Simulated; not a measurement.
Computed with DFT PBE, scalar-relativistic, plane waves, PAW, and for the lanthanide a 4f-in-core norm-conserving potential. All cells share a 630 eV cutoff and Γ-centred k meshes spaced at most about 0.3 Å⁻¹ (about 0.25 or finer for metals, 2π included). No spin polarisation.

All energies are static (0 K, no zero-point motion).

Two forms of Dy3Br were relaxed alike.

A.

```cif
data_structure
_symmetry_space_group_name_H-M 'Fm-3m'
_symmetry_Int_Tables_number 225
_cell_length_a 7.8159
_cell_length_b 7.8159
_cell_length_c 7.8159
_cell_angle_alpha 90.000
_cell_angle_beta 90.000
_cell_angle_gamma 90.000
_cell_volume 477.46
loop_
_atom_site_label
_atom_site_type_symbol
_atom_site_symmetry_multiplicity
_atom_site_Wyckoff_symbol
_atom_site_fract_x
_atom_site_fract_y
_atom_site_fract_z
_atom_site_occupancy
Dy1 Dy 4 a 0.00000 0.00000 0.00000 1
Dy2 Dy 8 c 0.25000 0.75000 0.75000 1
Br1 Br 4 b 0.50000 0.00000 0.00000 1
```

B.

```cif
data_structure
_symmetry_space_group_name_H-M 'Cmmm'
_symmetry_Int_Tables_number 65
_cell_length_a 3.8285
_cell_length_b 5.9697
_cell_length_c 10.3413
_cell_angle_alpha 90.000
_cell_angle_beta 90.000
_cell_angle_gamma 90.000
_cell_volume 236.35
loop_
_atom_site_label
_atom_site_type_symbol
_atom_site_symmetry_multiplicity
_atom_site_Wyckoff_symbol
_atom_site_fract_x
_atom_site_fract_y
_atom_site_fract_z
_atom_site_occupancy
Dy1 Dy 4 l 0.50000 0.00000 0.76690 1
Dy2 Dy 2 d 0.00000 0.00000 0.50000 1
Br1 Br 2 a 0.00000 0.00000 0.00000 1
```

Question: Which is lower in energy, and by how much?

Answer: B is lower, by 0.52 eV/atom. A has the BiF3 (D0_3) type, space group Fm-3m (No. 225), 29.8 Å³/atom and no gap on its mesh; B has space group Cmmm (No. 65), 29.5 Å³/atom and no gap. Counting Dy atoms around Br (those within 1.25 times the shortest such distance or 1.15 times the sum of covalent radii, 1.27 where that leaves under three; a plus sign parts nearer from farther groups), A has Br 8+6 and B has Br 4+4. In A, Dy on a site of symmetry m-3m has 8 Dy at 3.38 Å and 6 Br at 3.91 Å; Dy on a site of symmetry -43m is surrounded by 4 Br at 3.38 Å, 4 Dy at 3.38 Å and 6 Dy at 3.91 Å; Br is surrounded by 8 Dy at 3.38 Å and 6 Dy at 3.91 Å. In B, Dy on a site of symmetry mm2 is surrounded by 2 Br at 3.08 Å, 6 Dy at 3.36–3.55 Å, 2 Dy at 3.83 Å, 2 Br at 3.84 Å and 2 Dy at 4.07 Å; Dy on a site of symmetry mmm is surrounded by 8 Dy at 3.36–3.55 Å, 2 Dy at 3.83 Å and 4 Dy at 4.07 Å; Br is surrounded by 4 Dy at 3.08 Å, 4 Br at 3.55 Å, 2 Br at 3.83 Å and 4 Dy at 3.84 Å. Both come from invented guesses.

Cells relaxed within their symmetry can be saddle points.

The lanthanide is trivalent by construction, without f bands, f moments or other valences.
